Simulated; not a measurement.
Level of theory: DFT PBE, scalar-relativistic, plane waves, PAW, and for the lanthanide a 4f-in-core norm-conserving potential. Settings: cutoff 660 eV, Γ-centred meshes spaced at most about 0.3 Å⁻¹, and about 0.25 Å⁻¹ or finer for metals (2π included), Gaussian smearing. No spin polarisation.

Temperature and zero-point effects are left out.

Two relaxed structures of Pr₃MgH₂:

1.

```yaml
crystal:
  lattice:
    - [3.77952, 2.18211, 2.85064]
    - [-3.77952, 2.18211, 2.85064]
    - [0.00000, -4.36422, 2.85064]
  atoms:
    - { symbol: Pr, position: [0.50000, 0.50000, 0.00000] }
    - { symbol: Pr, position: [0.00000, 0.50000, 0.50000] }
    - { symbol: Pr, position: [0.50000, 0.00000, 0.50000] }
    - { symbol: Mg, position: [0.00000, 0.00000, 0.00000] }
    - { symbol: H, position: [0.75910, 0.75910, 0.75910] }
    - { symbol: H, position: [0.24090, 0.24090, 0.24090] }
```

2.

```yaml
crystal:
  lattice:
    - [-2.50343, 2.50343, 5.10306]
    - [2.50343, -2.50343, 5.10306]
    - [2.50343, 2.50343, -5.10306]
  atoms:
    - { symbol: Pr, position: [0.75000, 0.25000, 0.50000] }
    - { symbol: Pr, position: [0.25000, 0.75000, 0.50000] }
    - { symbol: Pr, position: [0.00000, 0.00000, 0.00000] }
    - { symbol: Mg, position: [0.50000, 0.50000, 0.00000] }
    - { symbol: H, position: [0.50000, 0.00000, 0.50000] }
    - { symbol: H, position: [0.00000, 0.50000, 0.50000] }
```

Question: Which would you expect to be lower, and how large is the difference?

Answer: They are level within the accuracy (6 meV/atom apart, with cell 1 the lower in these runs). Cell 1 has space group R-3m (No. 166), 23.5 Å³/atom and no gap on its mesh; cell 2 has space group I4/mmm (No. 139), 21.3 Å³/atom and no gap. Counting H atoms around Mg and Pr (those within 1.25 times the shortest such distance or 1.15 times the sum of covalent radii, 1.27 where that leaves under three; the shortest distance is added where it exceeds 1.18 times the sum of covalent radii; a slash parts the counts of unlike sites), cell 1 has Pr 2, Mg 2 and cell 2 has Pr 2/4, Mg 4 from 2.5 Å. In cell 1, around Pr lie 2 H at 2.32 Å, 8 Pr at 3.59–3.78 Å and 4 Mg at 3.59–3.78 Å; Mg is surrounded by 2 H at 2.06 Å and 12 Pr at 3.59–3.78 Å; around H lie 1 Mg at 2.06 Å and 3 Pr at 2.32 Å. In cell 2, Pr on a site of symmetry -4m2 is surrounded by 2 H at 2.55 Å, 8 Pr at 3.54–3.57 Å and 4 Mg at 3.57 Å; around Mg lie 4 H at 2.50 Å and 12 Pr at 3.54–3.57 Å; H has 2 Mg at 2.50 Å and 4 Pr at 2.50–2.55 Å; 1 more site not described. Both come from invented guesses. The lowest form computed isn't among them: it has space group P4/mmm (No. 123), 21.8 Å³/atom and lies 46 meV/atom below the best shown.

The k mesh leaves some 4 meV/atom of noise in the energy of each metallic cell. With hydrogen, zero-point motion can shift such differences by 10 meV/atom or more. Cells relaxed within their symmetry can be saddle points. Some structure types and database cells were kept out of the candidates from the start, so a known form may be missing.

The lanthanide is trivalent by construction, without f bands, f moments or other valences.
